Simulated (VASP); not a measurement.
# CH₄O, nudged elastic band: which settings are enough?

CH₄O, molecule in box, 6 atoms in the cell. RPBE, nudged elastic band; PAW potentials C, O, H (PBE set). VASP 6.6.1.

Wanted: barrier within 0.02 eV.

Path: methyl rotation in CH3OH; Moving images: 3.

The series start from Cutoff ENCUT (eV): 400; SCF threshold EDIFF (eV): 1e-5; PREC: Normal; LREAL: no. Each series keeps the choices made before it, and each single choice may use up half of a tolerance. Times cover all steps of a run.

## Cutoff ENCUT (eV)

| Cutoff ENCUT (eV) | Barrier (eV) |
|---|---|
| 350 | 0.042 |
| 400 | 0.042 |
| 450 | 0.042 |
| 500 | 0.042 |
| 550 | 0.042 |
| 600 (reference) | 0.042 |

Chosen: 350, the loosest value from which every tighter one stays within half of the tolerance.

## SCF threshold EDIFF (eV)

| SCF threshold EDIFF (eV) | Barrier (eV) |
|---|---|
| 0.001 | 0.043 |
| 0.0001 | 0.042 |
| 1e-5 | 0.042 |
| 1e-6 (reference) | 0.043 |

Chosen: 0.001.

## PREC

| PREC | Barrier (eV) |
|---|---|
| Normal | 0.043 |
| Accurate | 0.042 |

Chosen: Normal.

## LREAL

| LREAL | Barrier (eV) |
|---|---|
| no | 0.043 |
| Auto | 0.043 |

Chosen: no.

## All choices together

| Input | Barrier (eV) | Time (s) |
|---|---|---|
| chosen settings | 0.043 | 153 |
| reference settings throughout | 0.042 | 889 |

The tolerance is met.

## The input

INCAR.step1:
```
PREC = Normal
ENCUT = 350
EDIFF = 0.001
ISMEAR = 0
SIGMA = 0.01
ISYM = 0
LREAL = False
LASPH = True
NELM = 100
ALGO = Normal
LWAVE = False
LCHARG = False
GGA = RP
IBRION = 2
NSW = 100
ISIF = 2
EDIFFG = -0.02
POTIM = 0.5
```

INCAR.step3:
```
PREC = Normal
ENCUT = 350
EDIFF = 0.001
ISMEAR = 0
SIGMA = 0.01
ISYM = 0
LREAL = False
LASPH = True
NELM = 100
ALGO = Normal
LWAVE = False
LCHARG = False
GGA = RP
IBRION = 1
POTIM = 0.3
NSW = 200
EDIFFG = -0.05
SPRING = -5
IMAGES = 3
```

KPOINTS:
```
k-points
0
Gamma
  1 1 1
```

00/POSCAR:
```
H4CO
1.0
    9.0000000000      0.0000000000      0.0000000000
    0.0000000000      9.5000000000      0.0000000000
    0.0000000000      0.0000000000      9.0000000000
C O H
1 1 4
Direct
    0.5019795350      0.5688048565      0.4998447866
    0.5024845502      0.4171464478      0.4998469727
    0.3845373220      0.6014657703      0.4998417119
    0.6055316432      0.3861081705      0.4998399773
    0.5561755303      0.6128259123      0.6001077821
    0.5561766838      0.6128238952      0.3995808471
```

01/POSCAR:
```
H4CO
1.0
    9.0000000000      0.0000000000      0.0000000000
    0.0000000000      9.5000000000      0.0000000000
    0.0000000000      0.0000000000      9.0000000000
C O H
1 1 4
Direct
    0.5022492197      0.5646305168      0.4987653146
    0.5018475766      0.4151171166      0.4992000567
    0.4023087370      0.6025523495      0.5564457091
    0.6053935149      0.3860855240      0.4991509408
    0.5961859965      0.6155246564      0.5573752296
    0.4989002198      0.6152648892      0.3881248269
```

02/POSCAR:
```
H4CO
1.0
    9.0000000000      0.0000000000      0.0000000000
    0.0000000000      9.5000000000      0.0000000000
    0.0000000000      0.0000000000      9.0000000000
C O H
1 1 4
Direct
    0.5013881182      0.5682557895      0.4986037878
    0.5013881182      0.4184726316      0.4986037878
    0.4432845626      0.6004027368      0.5992420982
    0.6042397848      0.3879561053      0.4986037878
    0.6141031411      0.6120438947      0.5015471969
    0.4424815397      0.6120438947      0.4024614191
```

03/POSCAR:
```
H4CO
1.0
    9.0000000000      0.0000000000      0.0000000000
    0.0000000000      9.5000000000      0.0000000000
    0.0000000000      0.0000000000      9.0000000000
C O H
1 1 4
Direct
    0.5020311765      0.5648710450      0.4992910833
    0.4996192835      0.4154352515      0.4971248577
    0.5009036444      0.6065378077      0.6136955148
    0.6025862947      0.3846453997      0.4983044091
    0.5982179845      0.6163612811      0.4451598448
    0.4035268809      0.6113242676      0.4454863678
```

04/POSCAR:
```
H4CO
1.0
    9.0000000000      0.0000000000      0.0000000000
    0.0000000000      9.5000000000      0.0000000000
    0.0000000000      0.0000000000      9.0000000000
C O H
1 1 4
Direct
    0.5032875012      0.5693822505      0.5003392627
    0.4981372972      0.4178537856      0.4958663563
    0.5590868106      0.6087176913      0.6018480205
    0.5998646375      0.3831760869      0.4979736957
    0.5593420126      0.6142604260      0.4015265772
    0.3871670055      0.6057848122      0.5015081652
```

POSCAR.step1:
```
H4CO
1.0
    9.0000000000      0.0000000000      0.0000000000
    0.0000000000      9.5000000000      0.0000000000
    0.0000000000      0.0000000000      9.0000000000
C O H
1 1 4
Direct
    0.5021039700      0.5682557895      0.4998436796
    0.5021039700      0.4184726316      0.4998436796
    0.3858968589      0.6004027368      0.4998436796
    0.6049556367      0.3879561053      0.4998436796
    0.5559124145      0.6120438947      0.5989294574
    0.5559124145      0.6120438947      0.4007579018
```

POSCAR.step2:
```
H4CO
1.0
    9.0000000000      0.0000000000      0.0000000000
    0.0000000000      9.5000000000      0.0000000000
    0.0000000000      0.0000000000      9.0000000000
C O H
1 1 4
Direct
    0.4999564145      0.5682557895      0.4986037878
    0.4999564145      0.4184726316      0.4986037878
    0.5580599700      0.6004027368      0.5992420982
    0.6028080811      0.3879561053      0.4986037878
    0.5588629929      0.6120438947      0.4024614191
    0.3872413915      0.6120438947      0.5015471969
```

Commands (each step's output is kept before the next begins):
```
cat potpaw_PBE.64/C/POTCAR potpaw_PBE.64/O/POTCAR potpaw_PBE.64/H/POTCAR > POTCAR
cp INCAR.step1 INCAR
cp POSCAR.step1 POSCAR
mpirun -np 2 vasp_gam > vasp.out
cp POSCAR.step2 POSCAR
mpirun -np 2 vasp_gam > vasp.out
# 00 and 04 hold the relaxed ends, the second shifted as a whole so that the mean position stays; the images between are interpolated (pair-distance (IDPP), through a guessed midpoint)
cp INCAR.step3 INCAR
mpirun -np 3 vasp_gam > vasp.out
```

The chosen input took VASP 6.6.1 153 s on 3 cores (AMD EPYC 7R43 (Zen 3)), a shared host.
